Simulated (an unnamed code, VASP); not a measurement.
## One calculation of BiH4, two programs

INCAR

```
SYSTEM = BiH4
  ALGO = Normal
  EDIFF = 1E-6
  EDIFFG = -0.04
  ENCUT = 600
  GGA = PE
  IBRION = 2
  ISIF = 3
  ISMEAR = 0
  LASPH = .TRUE.
  LCHARG = .FALSE.
  LREAL = .FALSE.
  LWAVE = .FALSE.
  NELM = 60
  NSW = 90
  PREC = Accurate
  SIGMA = 0.1
```

File KPOINTS:

```
k-points
0
G
  6 6 6
  0 0 0
```

Contents of POSCAR:

```
BiH4
1.0
    0.0000000000      3.0532499900      3.0532499900
    3.0532499900      0.0000000000      3.0532499900
    3.0532499900      3.0532499900      0.0000000000
Bi H
1 4
Direct
    0.2500000000      0.2500000000      0.2500000000
    0.5798773800      0.5798773800      0.5798773800
    0.5798773800      0.5798773800      0.2603678600
    0.5798773800      0.2603678600      0.5798773800
    0.2603678600      0.5798773800      0.5798773800
```

Input for the unnamed code:

```yaml
crystal:
  lattice:
    - [0.0, 3.05324999, 3.05324999]
    - [3.05324999, 0.0, 3.05324999]
    - [3.05324999, 3.05324999, 0.0]
  atoms:
    - { symbol: Bi, position: [0.25, 0.25, 0.25] }
    - { symbol: H, position: [0.57987738, 0.57987738, 0.57987738] }
    - { symbol: H, position: [0.57987738, 0.57987738, 0.26036786] }
    - { symbol: H, position: [0.57987738, 0.26036786, 0.57987738] }
    - { symbol: H, position: [0.26036786, 0.57987738, 0.57987738] }
basis:
  ecutwfc: 420
kpoints:
  mp_grid: { grid: [6, 6, 6] }
hamiltonian:
  xc: pbe
scf:
  occupations: { method: gaussian, width: 0.1 }
  lower_state_search: "off"
output:
  forces: true
  stress: true
  eigenvalues: true
relax:
  adjacent_minimum: "off"
  f_tol: 0.04
  max_steps: 70
  cell: { stress_tol: 0.4 }
```

Alike in both runs: task relaxation of cell and atoms; functional PBE; k mesh 6 × 6 × 6; occupations gaussian, width 0.1 eV; no spin polarisation.

```csv
,VASP,unnamed code
version,VASP 6.6.1,unnamed code
potentials or method,"VASP PAW PBE potentials, release 64 (Bi_d, H)","scalar-relativistic, plane waves, PAW"
plane-wave cutoff (eV),600,420
valence electrons in the cell,19,19
```

The unnamed code gave:

```
gap on the k mesh at the Fermi level, each at its own relaxed structure (eV) : none
relaxed volume (Å³/atom)                                                     : 8.97
relaxed cell length with the largest relative difference (Å)                 : 3.988
energy change over the relaxation (meV/atom)                                 : -170
```

What did VASP give for the same quantities?

gap on the k mesh at the Fermi level, each at its own relaxed structure (eV): none; relaxed volume (Å³/atom): 9.04; relaxed cell length with the largest relative difference (Å): 3.998; energy change over the relaxation (meV/atom): -169.

A gap of «none» marks a metal or a gap that the smearing closes.

Caveats: the volume moved by over 15 % (VASP); spin-orbit coupling is left out, which moves the levels of the heavy elements.

How long it took:

|  | unnamed code | VASP |
| --- | --- | --- |
| wall time | 12 s | not given |
| run on | 1 thread | 1 core |
| processor | Arm Neoverse V1 | Intel Xeon Platinum 8259CL (Skylake/Cascade Lake) |
| launch command | `dft run input.yaml --threads 1 --pin off --max-ram 2048MiB --backend cpu --events-out ev --progress --plain --runs-dir out` | `mpirun -np 1 vasp_std > vasp.out` |

Each time is that of a single run on a shared host, so it is rough. The unnamed code's time covers its whole relaxation, of 7 steps. The unnamed code was a development build. These times show the scale of the cost.
